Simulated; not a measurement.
The calculation used an electronic-structure code, DFT PBE, scalar-relativistic, plane waves, PAW. Cutoff 420 eV, Γ-centred meshes of about 0.25 Å⁻¹ or finer for metals and 0.3 Å⁻¹ for insulators (2π included), Gaussian smearing. No spin polarisation.

These are static total energies at zero pressure.

Two forms of LaHfO were relaxed alike.

A.

```cif
data_structure
_symmetry_space_group_name_H-M 'P-6m2'
_symmetry_Int_Tables_number 187
_cell_length_a 3.6229
_cell_length_b 3.6229
_cell_length_c 5.7470
_cell_angle_alpha 90.000
_cell_angle_beta 90.000
_cell_angle_gamma 120.000
_cell_volume 65.33
loop_
_atom_site_label
_atom_site_type_symbol
_atom_site_symmetry_multiplicity
_atom_site_Wyckoff_symbol
_atom_site_fract_x
_atom_site_fract_y
_atom_site_fract_z
_atom_site_occupancy
La1 La 1 f 0.66667 0.33333 0.50000 1
Hf1 Hf 1 c 0.33333 0.66667 0.00000 1
O1 O 1 e 0.66667 0.33333 0.00000 1
```

B.

```cif
data_structure
_symmetry_space_group_name_H-M 'P-3m1'
_symmetry_Int_Tables_number 164
_cell_length_a 3.3800
_cell_length_b 3.3800
_cell_length_c 12.0726
_cell_angle_alpha 90.000
_cell_angle_beta 90.000
_cell_angle_gamma 120.000
_cell_volume 119.45
loop_
_atom_site_label
_atom_site_type_symbol
_atom_site_symmetry_multiplicity
_atom_site_Wyckoff_symbol
_atom_site_fract_x
_atom_site_fract_y
_atom_site_fract_z
_atom_site_occupancy
La1 La 2 d 0.66667 0.33333 0.84205 1
Hf1 Hf 2 d 0.33333 0.66667 0.60139 1
O1 O 2 c 0.00000 0.00000 0.69767 1
```

**Question.** Which is lower in energy, and by how much?

**Answer.** They are level within the accuracy (6 meV/atom apart, with A the lower in these runs). A has space group P-6m2 (No. 187), 21.8 Å³/atom and no gap on its mesh; B has space group P-3m1 (No. 164), 19.9 Å³/atom and no gap. Counting O atoms around Hf and La (those within 1.25 times the shortest such distance or 1.15 times the sum of covalent radii, 1.27 where that leaves under three), A has La 2, Hf 3 and B has La 3, Hf 3. In A, La has 2 O at 2.87 Å, 6 Hf at 3.55 Å and 6 La at 3.62 Å; Hf has 3 O at 2.09 Å, 6 La at 3.55 Å and 6 Hf at 3.62 Å; O is surrounded by 3 Hf at 2.09 Å and 2 La at 2.87 Å. In B, around La lie 3 O at 2.62 Å, 6 La at 3.38 Å, 3 Hf at 3.50 Å, 3 O at 4.27 Å and 3 La at 4.28 Å; around Hf lie 3 O at 2.27 Å, 3 Hf at 3.13 Å, 6 Hf at 3.38 Å and 3 La at 3.50 Å; around O lie 3 Hf at 2.27 Å and 3 La at 2.62 Å. Both come from trial cells of a structure search, whose lowest cell (Cmmm, 19.8 Å³/atom) lies 177 meV/atom below the lower of the two.

For metals, differences of a few meV/atom aren't resolved. Spin–orbit coupling, which can matter for Hf, is left out. In P-6m2 an odd number of electrons in the primitive cell allows no gap without spin; a larger cell or a magnetic state could open one. A magnetic state wasn't ruled out in cells without spin, among them P-6m2. Cells relaxed within their symmetry can be saddle points. Some candidate types were left out of the draw beforehand, so a known form may be missing.

Timing: 3 of the runs behind this (PBE cell relaxation; inputs of 3 to 6 atoms) took 27 s to 3.5 min of wall time each, on 1 to 4 threads of Intel Xeon Platinum 8259CL (Skylake/Cascade Lake). Launch command of the longest: `dft run input.yaml --threads 1 --pin off --max-ram 2560MiB --backend cpu --events-out ev --progress --plain --runs-dir out`. The hosts were shared with other jobs. The program was a development build.
